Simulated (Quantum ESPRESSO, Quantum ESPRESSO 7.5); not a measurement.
**graphene, 1 layer, stepped through the field along the normal**

Wanted: a table for graphene, 1 layer against the field along the normal, and what can be fitted to it.

Method: plane-wave DFT, PBE, GBRV ultrasoft pseudopotentials (geometry by pw.x at PBE-D3(BJ), GBRV ultrasoft), in Quantum ESPRESSO 7.5.

## Step 1: Starting point

The cell holds 2 atoms: 2 C. Its edges and angles: a = 2.467 Å, b = 2.467 Å, c = 17.000 Å, α = 90.0°, β = 90.0°, γ = 120.0°. It derives from C. Vacuum lies along c.

Set-up: Cell and atoms are relaxed without a field with a D3(BJ) correction and then held. Sawtooth field with dipole correction, 17 Å of vacuum in the starting cell, Fermi-Dirac smearing of 0.002 Ry; bands along a path at each field. The mesh is dense, to resolve K.

Members -0.05, 0.1, -0.1, 0.2, -0.2, 0.3 and -0.3 took the same steps and show in the table alone.

## Step 2: Relaxing cell and ions of the reference

What the set-up leaves free in this member is relaxed.

Input file ref.relax.in:

```
&control
  prefix = 'ref.relax'
  outdir = './out'
  pseudo_dir = './pseudo'
  nstep = 80
  forc_conv_thr = 0.0004
  calculation = 'vc-relax'
  etot_conv_thr = 1e-06
/
&system
  ibrav = 0
  nat = 2
  ntyp = 1
  ecutwfc = 50
  ecutrho = 250
  vdw_corr = 'grimme-d3'
  dftd3_version = 4
  occupations = 'smearing'
  smearing = 'fd'
  degauss = 0.004
/
&electrons
  conv_thr = 1e-09
  mixing_beta = 0.4
  electron_maxstep = 120
  mixing_mode = 'plain'
/
&ions
/
&cell
  cell_dofree = '2Dxy'
  press_conv_thr = 0.3
/
ATOMIC_SPECIES
  C   12.0110  c_pbe_v1.2.uspp.F.UPF
CELL_PARAMETERS angstrom
  2.46700000000000 0.00000000000000 0.00000000000000
  -1.23350000000000 2.13648467113621 0.00000000000000
  0.00000000000000 0.00000000000000 17.00000000000000
ATOMIC_POSITIONS crystal
  C   0.666666666700 0.333333333300 0.500000000000
  C   0.333333333300 0.666666666700 0.500000000000
K_POINTS automatic
  12 12 1 0 0 0
```

Launch:

```bash
OMP_NUM_THREADS=1 mpirun -n 4 pw.x -nk 4 -in ref.relax.in > ref.relax.out
```

The log of the run:

```text
Program PWSCF v.7.5 starts
[citation notice left out]

     Parallel version (MPI & OpenMP), running on       4 processor cores
     Number of MPI processes:                 4
     Threads/MPI process:                     1

     MPI processes distributed on     1 nodes
[...]
Current dimensions of program PWSCF are:
     Max number of different atomic species (ntypx) = 10
     Max number of k-points (npk) =  40000
     Max angular momentum in pseudopotentials (lmaxx) =  4
     Message from routine setup:
     using ibrav=0 with symmetry is DISCOURAGED, use correct ibrav instead

     K-points division:     npool     =       4
     Subspace diagonalization in iterative solution of the eigenvalue problem:
     a serial algorithm will be used

     G-vector sticks info
     --------------------
     sticks:   dense  smooth     PW     G-vecs:    dense   smooth      PW
     Sum         379     301     91                40367    29005    5115

     Using Slab Decomposition

     bravais-lattice index     =            0
     lattice parameter (alat)  =       4.6620  a.u.
     unit-cell volume          =     604.6645 (a.u.)^3
     number of atoms/cell      =            2
     number of atomic types    =            1
     number of electrons       =         8.00
     number of Kohn-Sham states=            8
     kinetic-energy cutoff     =      50.0000  Ry
     charge density cutoff     =     250.0000  Ry
     scf convergence threshold =      1.0E-09
     mixing beta               =       0.4000
     number of iterations used =            8  plain     mixing
     energy convergence thresh.=      1.0E-06
     force convergence thresh. =      4.0E-04
     press convergence thresh. =      3.0E-01
     Exchange-correlation= SLA  PW   PBE  PBE
                           (   1   4   3   4   0   0   0)
     nstep                     =           80

     celldm(1)=   4.661954  celldm(2)=   0.000000  celldm(3)=   0.000000
     celldm(4)=   0.000000  celldm(5)=   0.000000  celldm(6)=   0.000000

     crystal axes: (cart. coord. in units of alat)
               a(1) = (   1.000000   0.000000   0.000000 )
               a(2) = (  -0.500000   0.866025   0.000000 )
               a(3) = (   0.000000   0.000000   6.890961 )

     reciprocal axes: (cart. coord. in units 2 pi/alat)
               b(1) = (  1.000000  0.577350 -0.000000 )
               b(2) = (  0.000000  1.154701  0.000000 )
               b(3) = (  0.000000 -0.000000  0.145118 )

     PseudoPot. # 1 for C  read from file:
     ./pseudo/c_pbe_v1.2.uspp.F.UPF
     Pseudo is Ultrasoft + core correction, Zval =  4.0
     Generated by new atomic code, or converted to UPF format
     Using radial grid of  721 points,  4 beta functions with:
                l(1) =   0
                l(2) =   0
                l(3) =   1
                l(4) =   1
     Q(r) pseudized with  8 coefficients,  rinner =    1.100   1.100   1.100

     atomic species   valence    mass     pseudopotential
     C                 4.00    12.01100     C ( 1.00)

     24 Sym. Ops., with inversion, found

   Cartesian axes

     site n.     atom                  positions (alat units)
         1        C      tau(   1) = (   0.5000000   0.2886751   3.4454803  )
         2        C      tau(   2) = (  -0.0000000   0.5773503   3.4454803  )

     --------------------------------------------
     DFT-D3 Dispersion Correction (3-body terms):
     --------------------------------------------
       Reference C6 values for interpolation:

         atom   Coordination number   C6
         C          0.000            98.23
         C          0.987            86.49
         C          1.998            58.72
         C          2.999            51.56
         C          3.984            36.41

       Values used:

         atom   Coordination number  R0_AB[au]  C6      C8
         C          3.304            2.750     48.48   1402.26
         C          3.304            2.750     48.48   1402.26

         Molecular C6 ( Ry / a.u.^6 ) =       193.94

     number of k points=    19  Fermi-Dirac smearing, width (Ry)=  0.0040
                       cart. coord. in units 2pi/alat
        k(    1) = (   0.0000000   0.0000000   0.0000000), wk =   0.0138889
        k(    2) = (   0.0000000   0.0962250   0.0000000), wk =   0.0833333
        k(    3) = (   0.0000000   0.1924501   0.0000000), wk =   0.0833333
        k(    4) = (   0.0000000   0.2886751   0.0000000), wk =   0.0833333
        k(    5) = (   0.0000000   0.3849002   0.0000000), wk =   0.0833333
        k(    6) = (   0.0000000   0.4811252   0.0000000), wk =   0.0833333
        k(    7) = (   0.0000000  -0.5773503   0.0000000), wk =   0.0416667
        k(    8) = (   0.0833333   0.1443376   0.0000000), wk =   0.0833333
        k(    9) = (   0.0833333   0.2405626   0.0000000), wk =   0.1666667
        k(   10) = (   0.0833333   0.3367877   0.0000000), wk =   0.1666667
[...]
k(   19) = (   0.3333333   0.5773503   0.0000000), wk =   0.0277778

     Dense  grid:    40367 G-vectors     FFT dimensions: (  24,  24, 162)

     Smooth grid:    29005 G-vectors     FFT dimensions: (  24,  24, 150)

     Estimated max dynamical RAM per process >      35.29 MB

     Estimated total dynamical RAM >     111.58 MB

     Initial potential from superposition of free atoms

     starting charge       7.9999, renormalised to       8.0000

     negative rho (up, down):  1.599E-04 0.000E+00
     Starting wfcs are    8 randomized atomic wfcs

     total cpu time spent up to now is        1.0 secs

     per-process dynamical memory:    32.1 Mb

     Self-consistent Calculation

     iteration #  1     ecut=    50.00 Ry     beta= 0.40
     Davidson diagonalization with overlap
     ethr =  1.00E-02,  avg # of iterations =  5.9

     negative rho (up, down):  8.677E-05 0.000E+00

     total cpu time spent up to now is        1.3 secs

     total energy              =     -23.00104179 Ry
     estimated scf accuracy    <       0.19484801 Ry

     iteration #  2     ecut=    50.00 Ry     beta= 0.40
[...]
negative rho (up, down):  9.895E-05 0.000E+00

[...]
total energy              =     -22.98784805 Ry
     estimated scf accuracy    <       0.03929886 Ry

     iteration #  3     ecut=    50.00 Ry     beta= 0.40
[...]
negative rho (up, down):  9.275E-05 0.000E+00

[...]
total energy              =     -22.99440697 Ry
     estimated scf accuracy    <       0.00092531 Ry

[...]
number of bfgs steps    =   1

     enthalpy           old  =     -22.9944791296 Ry
     enthalpy           new  =     -22.9944814864 Ry

     CASE: enthalpy          _new < enthalpy          _old

     new trust radius        =       0.0013453081 bohr
     new conv_thr            =            1.0E-11 Ry

     new unit-cell volume =    604.03309 a.u.^3 (    89.50847 Ang^3 )
     density =      0.44565 g/cm^3

CELL_PARAMETERS (angstrom)
   2.465711661  -0.000000000   0.000000000
  -1.232855830   2.135368937   0.000000000
   0.000000000   0.000000000  17.000000000

ATOMIC_POSITIONS (crystal)
C                0.6666666667        0.3333333333        0.5000000000
C                0.3333333333        0.6666666667        0.5000000000

[...]
NEW-OLD atomic charge density approx. for the potential
     New effective cutoffs (rho, wfc):  250.06   50.04

     negative rho (up, down):  1.457E-05 0.000E+00

     total cpu time spent up to now is        3.6 secs

     per-process dynamical memory:    36.4 Mb

     Self-consistent Calculation

     iteration #  1     ecut=    50.00 Ry     beta= 0.40
     Davidson diagonalization with overlap
     ethr =  1.00E-06,  avg # of iterations =  2.0

     Threshold (ethr) on eigenvalues was too large:
     Diagonalizing with lowered threshold

     Davidson diagonalization with overlap
     ethr =  2.40E-09,  avg # of iterations =  1.2

     negative rho (up, down):  1.429E-05 0.000E+00

     total cpu time spent up to now is        3.9 secs

     total energy              =     -22.99448260 Ry
     estimated scf accuracy    <       0.00000019 Ry

[...]
iteration #  5     ecut=    50.00 Ry     beta= 0.40
[...]
negative rho (up, down):  1.388E-05 0.000E+00

[...]
End of self-consistent calculation

[...]
the Fermi energy is    -2.0265 ev

!    total energy              =     -22.99448260 Ry
     estimated scf accuracy    <          7.3E-13 Ry
     smearing contrib. (-TS)   =      -0.00015403 Ry
     internal energy E=F+TS    =     -22.99432857 Ry

     The total energy is F=E-TS. E is the sum of the following terms:
     one-electron contribution =    -184.01699018 Ry
     hartree contribution      =      93.32041701 Ry
     xc contribution           =      -7.26677223 Ry
     ewald contribution        =      74.98220770 Ry
     DFT-D3 Dispersion         =      -0.01319087 Ry

     convergence has been achieved in   5 iterations

     negative rho (up, down):  1.388E-05 0.000E+00

     Forces acting on atoms (cartesian axes, Ry/au):

     atom    1 type  1   force =    -0.00000000   -0.00000000    0.00000000
     atom    2 type  1   force =     0.00000000    0.00000000    0.00000000

     Total force =     0.000000     Total SCF correction =     0.000000

     Computing stress (Cartesian axis) and pressure

     negative rho (up, down):  1.388E-05 0.000E+00
          total   stress  (Ry/bohr**3)                   (kbar)     P=       -0.14
  -0.00000104  -0.00000000   0.00000000           -0.15       -0.00        0.00
  -0.00000000  -0.00000104   0.00000000           -0.00       -0.15        0.00
  -0.00000000  -0.00000000  -0.00000075           -0.00       -0.00       -0.11

     Energy error            =      1.1E-06 Ry
     Gradient error          =      3.4E-26 Ry/Bohr
     Cell gradient error     =      1.5E-01 kbar

     number of scf cycles    =   3
     number of bfgs steps    =   2

     enthalpy           old  =     -22.9944814864 Ry
     enthalpy           new  =     -22.9944826030 Ry

     CASE: enthalpy          _new < enthalpy          _old

     new trust radius        =       0.0002991853 bohr
     new conv_thr            =            1.0E-11 Ry

     new unit-cell volume =    603.95956 a.u.^3 (    89.49757 Ang^3 )
     density =      0.44570 g/cm^3

CELL_PARAMETERS (angstrom)
   2.465561581  -0.000000000   0.000000000
  -1.232780790   2.135238964   0.000000000
   0.000000000   0.000000000  17.000000000

ATOMIC_POSITIONS (crystal)
C                0.6666666667        0.3333333333        0.5000000000
C                0.3333333333        0.6666666667        0.5000000000

[...]
NEW-OLD atomic charge density approx. for the potential
     New effective cutoffs (rho, wfc):  250.09   50.05

     negative rho (up, down):  1.395E-05 0.000E+00

     total cpu time spent up to now is        4.7 secs

     per-process dynamical memory:    36.4 Mb

[...]
!    total energy              =     -22.99448264 Ry
[...]
Total force =     0.000000     Total SCF correction =     0.000000
[...]
Self-consistent Calculation

     iteration #  1     ecut=    50.00 Ry     beta= 0.40
     Davidson diagonalization with overlap
     c_bands:  1 eigenvalues not converged
     ethr =  1.00E-06,  avg # of iterations = 18.6

     negative rho (up, down):  8.840E-05 0.000E+00

     total cpu time spent up to now is        6.1 secs

     total energy              =     -22.99866316 Ry
     estimated scf accuracy    <       0.20256411 Ry

[...]
iteration # 10     ecut=    50.00 Ry     beta= 0.40
[...]
negative rho (up, down):  1.413E-05 0.000E+00

[...]
End of self-consistent calculation

          k = 0.0000 0.0000 0.0000 (  3589 PWs)   bands (ev):

   -21.5271  -9.6430  -5.0709  -5.0709   1.2373   2.0596   2.3940   3.7940

          k = 0.0000 0.0963 0.0000 (  3601 PWs)   bands (ev):

   -21.3632  -9.4471  -5.7208  -5.4095   1.4602   2.2850   2.6217   4.0188

          k = 0.0000 0.1926 0.0000 (  3625 PWs)   bands (ev):

   -20.8735  -8.8649  -7.3565  -6.2022   2.1289   2.9598   3.3049   4.6916

          k = 0.0000 0.2888 0.0000 (  3611 PWs)   bands (ev):

   -20.0636  -9.4526  -7.9155  -7.0819   3.2412   4.0672   4.4429   5.2110

          k = 0.0000 0.3851 0.0000 (  3617 PWs)   bands (ev):

   -18.9458 -11.6536  -7.8151  -6.6492   2.8813   4.7846   5.6720   5.7028

          k = 0.0000 0.4814 0.0000 (  3627 PWs)   bands (ev):

   -17.5511 -13.7517  -8.2879  -5.2289   0.7501   5.4505   6.7954   7.6654

[...]
the Fermi energy is    -2.0258 ev

!    total energy              =     -22.99448229 Ry
     estimated scf accuracy    <          1.1E-12 Ry
     smearing contrib. (-TS)   =      -0.00015403 Ry
     internal energy E=F+TS    =     -22.99432825 Ry

     The total energy is F=E-TS. E is the sum of the following terms:
     one-electron contribution =    -184.03987535 Ry
     hartree contribution      =      93.33203292 Ry
     xc contribution           =      -7.26703715 Ry
     ewald contribution        =      74.99374259 Ry
     DFT-D3 Dispersion         =      -0.01319127 Ry

     convergence has been achieved in  10 iterations

     negative rho (up, down):  1.413E-05 0.000E+00

     Forces acting on atoms (cartesian axes, Ry/au):

     atom    1 type  1   force =    -0.00000000   -0.00000000    0.00000000
     atom    2 type  1   force =     0.00000000    0.00000000    0.00000000

     Total force =     0.000000     Total SCF correction =     0.000000

     Computing stress (Cartesian axis) and pressure

     negative rho (up, down):  1.413E-05 0.000E+00
          total   stress  (Ry/bohr**3)                   (kbar)     P=       -0.04
  -0.00000001  -0.00000000   0.00000000           -0.00       -0.00        0.00
  -0.00000000  -0.00000001   0.00000000           -0.00       -0.00        0.00
  -0.00000000  -0.00000000  -0.00000075           -0.00       -0.00       -0.11

[...]
=------------------------------------------------------------------------------=
   JOB DONE.
=------------------------------------------------------------------------------=
```

Wall time 8.4 s (4 MPI ranks of AMD EPYC 9B14 (Zen 4), shared host); peak memory 0.34 GiB; 33 s of CPU time.

Little changed from the start: no atom moved by 0.005 Å and no cell edge by 0.1 %.

 The last row is no step: it is a fresh SCF in the final cell with a new plane-wave basis, +0 meV from the row before.

Read from the output:

| Property | Result |
| --- | --- |
| free energy | -312.8559 eV |
| energy at zero smearing | -312.8548 eV |
| Fermi energy | -2.026 eV |

[end of part 1 of 4]

[Logs are printed without paths, hosts, clocks, repeated set-up lines and the standing remarks that a program may print on its own settings, such as how far it seeks lower states.]

[Hosts, paths, dates, database ids (printed as entryN), source tags and the programs' standing remarks are cut or masked in the printed files.]

[Maps of the electrostatic potential energy from the unnamed code leave out the sawtooth potential of an applied field or a dipole correction, so their vacuum need not be flat; planar profiles and work functions include it.]
